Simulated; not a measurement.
The elements of this relaxed trial crystal are hidden behind letters.

```
lattice vectors (Å)
   1.9913    1.1497   16.2727
  -1.9913    1.1497   16.2727
   0.0000   -2.2993   16.2727
fractional positions
X 0.5738 0.5738 0.5738
X 0.2253 0.2253 0.2253
X 0.4262 0.4262 0.4262
X 0.7747 0.7747 0.7747
Z 0.1756 0.1756 0.1756
Z 0.8244 0.8244 0.8244
Z 0.9746 0.9746 0.9746
Z 0.6235 0.6235 0.6235
Z 0.0254 0.0254 0.0254
Z 0.3765 0.3765 0.3765
```

The calculation used DFT PBE, scalar-relativistic, plane waves, PAW. Settings of the last relaxation (10-atom cell): 420 eV, 12×12×12 k points, Gaussian smearing of 0.01 eV, no spin polarisation.

* Space group: R-3m (No. 166)
* Conventional cell: a = 3.983 Å, c = 48.818 Å
* Volume per atom: 22.35 Å³
* Density: 4.07 g/cm³
* Energy over the elements: +0.019 eV/atom
* Gap on the 12×12×12 mesh of the 10-atom cell: 0.27 eV

Energies are uncorrected and count from the elements' standard states at the same level.

**Question.** X is a p-block element of period 3 and Z is a p-block element of period 4. Which elements are they?

**Answer.** X = Si, Z = Ge, so the formula is Si2Ge3. Density times volume gives a mean mass of 4.07 × 22.35/1.6605 = 54.8 u per atom, and this set has 54.8 u. Among the elements that the hints allow, noble gases aside, only these give it. Si on its first site is surrounded by 3 Si at 2.42 Å and 1 Ge at 2.43 Å; around Si on its second site lie 3 Si at 2.42 Å and 1 Ge at 2.43 Å; around Ge on its first site lie 1 Si at 2.43 Å and 3 Ge at 2.46 Å; 2 more sites not described.

Kohn–Sham gaps at this level usually fall short of measured ones. A structure relaxed within its symmetry needn't be a true minimum. Small gaps are read on the mesh alone, and bands can cross between its points.

Run times: of two of the runs behind this (PBE cell relaxation; inputs of 10 atoms), the shorter needed 30 s of wall time and the longer 4.6 min, on one thread of Intel Xeon 6975P-C (Granite Rapids). Launch command: `dft run input.yaml --threads 1 --pin off --max-ram 2560MiB --backend cpu --events-out ev --progress --plain --runs-dir out`. The hosts were shared with other jobs. The program was a development build.
